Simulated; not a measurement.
## Sc₂Cu₂Ge₄O₁₃, one structure, two calculations

Cell: a computed structure from the Materials Project (it need not be an observed phase), its atoms then relaxed with PBE in this cell.

```xyz
42
Lattice="4.9814 0.0000 0.0000 0.0000 8.8722 0.0000 -1.3140 0.0000 12.3700" Properties=species:S:1:pos:R:3 pbc="T T T"
Sc    3.9286    0.5511    7.7548
Sc   -0.2612    4.9872    4.6152
Sc   -0.2612    8.3211    4.6152
Sc    3.9286    3.8850    7.7548
Cu    3.5946    8.8532   10.8469
Cu    0.0728    4.4171    1.5231
Cu    0.0728    0.0190    1.5231
Cu    3.5946    4.4552   10.8469
Ge    2.3228    6.6542    6.3709
Ge    1.3446    2.2181    5.9991
Ge    0.6321    6.6542   12.2828
Ge    3.0353    2.2181    0.0872
Ge    0.6217    6.6542    9.2914
Ge    3.0457    2.2181    3.0786
Ge    2.1351    6.6542    2.8869
Ge    1.5323    2.2181    9.4831
O     4.0005    3.7004    0.0534
O    -0.3331    8.1365   12.3166
O    -0.3331    5.1718   12.3166
O     4.0005    0.7357    0.0534
O     0.8738    6.6542    5.3554
O     2.7936    2.2181    7.0146
O     4.0376    3.6881    3.1265
O    -0.3702    8.1242    9.2434
O    -0.3702    5.1841    9.2434
O     4.0376    0.7480    3.1265
O     0.3789    3.7013    6.1174
O     3.2885    8.1374    6.2525
O     3.2885    5.1709    6.2525
O     0.3789    0.7348    6.1174
O     1.6016    6.6542   10.7954
O     2.0658    2.2181    1.5746
O     0.1640    2.2181    8.3625
O     3.5034    6.6542    4.0074
O     1.7973    2.2181    4.2879
O     1.8701    6.6542    8.0820
O     0.6506    2.2181   11.0489
O     3.0167    6.6542    1.3211
O     2.5646    0.7740    9.3771
O     1.1028    5.2101    2.9929
O     1.1028    8.0982    2.9929
O     2.5646    3.6621    9.3771
```

Atom numbers follow the list; atoms alike are taken as one site, whose name carries the number of the first.

First run. Computed with an electronic-structure code: DFT, PBE, plane waves and PAW, scalar-relativistic, collinear spin, 420 eV cutoff, Γ-centred 5×3×2 k-points, Fermi–Dirac smearing 0.02 eV. Start moments as typed (μB): 0 0 0 0 -1 1 1 -1 0 0 0 0 0 0 0 0 0 0 0 0 0 0 0 0 0 0 0 0 0 0 0 0 0 0 0 0 0 0 0 0 0 0 by atom.

```
site  atom  V_zz (10²¹ V/m²)     η  m (μB)
  Sc     1             -2.80  0.96    0.00
  Cu     5            -11.02  0.18   -0.59
 Ge9     9              5.43  0.01    0.00
Ge11    11              2.72  0.95    0.00
Ge13    13              2.52  0.78    0.00
Ge15    15              4.44  0.54    0.00
 O17    17            -11.12  0.35   -0.01
 O21    21              9.62  0.32    0.01
 O23    23              9.49  0.88    0.06
 O31    31            -10.90  0.75    0.02
 O33    33              9.57  0.37   -0.01
 O35    35             13.56  0.30    0.01
 O37    37            -10.59  0.77    0.02
 O39    39              9.22  0.77   -0.06
```

Second run. The same atoms and settings, except that a Hubbard term is added (U = 5.0 eV on Cu d).

(1) Given the first result, estimate the second.

Answers

(1) 

```csv
site,atom,V_zz,η,change of V_zz,m (μB)
Sc,1,-2.80,0.95,0.00,0.00
Cu,5,-13.29,0.22,-2.27,-0.66
Ge9,9,5.44,0.01,+0.01,0.00
Ge11,11,2.67,1.00,-0.05,0.00
Ge13,13,2.64,0.74,+0.12,0.00
Ge15,15,4.55,0.53,+0.11,0.00
O17,17,-10.59,0.53,+0.53,-0.01
O21,21,9.65,0.32,+0.03,0.00
O23,23,9.50,0.85,+0.01,0.05
O31,31,-10.85,0.76,+0.05,0.01
O33,33,9.55,0.36,-0.02,-0.01
O35,35,13.57,0.30,+0.01,0.01
O37,37,-10.56,0.78,+0.03,0.01
O39,39,9.22,0.72,0.00,-0.06
```

The largest change of V_zz is on Cu, from -11.02 to -13.29. In per cent, |V_zz| changes by 0 on Sc, +21 on Cu, -2 to +5 on Ge, -5 to 0 on O (all sites that start above 0.5). Where |V_zz| stays above 0.1, η moves most on O17, from 0.35 to 0.53. The table leaves out 1 of the 15 sites, with |V_zz| up to 8.98; their tensors move by 0.01 at most along any direction. The statements above cover all sites. The absolute magnetisation of the cell goes from 3.7 to 3.9 μB.

The magnetic order is the one that the run reached from its start moments, not necessarily the measured one.
For the first run: The largest force is 0.3 eV/Å, so the atoms aren't at the calculated equilibrium and relaxing them would move these values.

Timing: of two timed runs behind this (inputs of 42 atoms), the shorter took 3.1 min of wall time and the longer 4 min, on 4 threads of Intel Xeon Platinum 8488C (Sapphire Rapids). Launch command: `dft run input.yaml --threads 4 --pin off --max-ram 10240MiB --backend cpu --events-out ev --progress --plain --runs-dir out`. The hosts were shared, and the program was a development build.
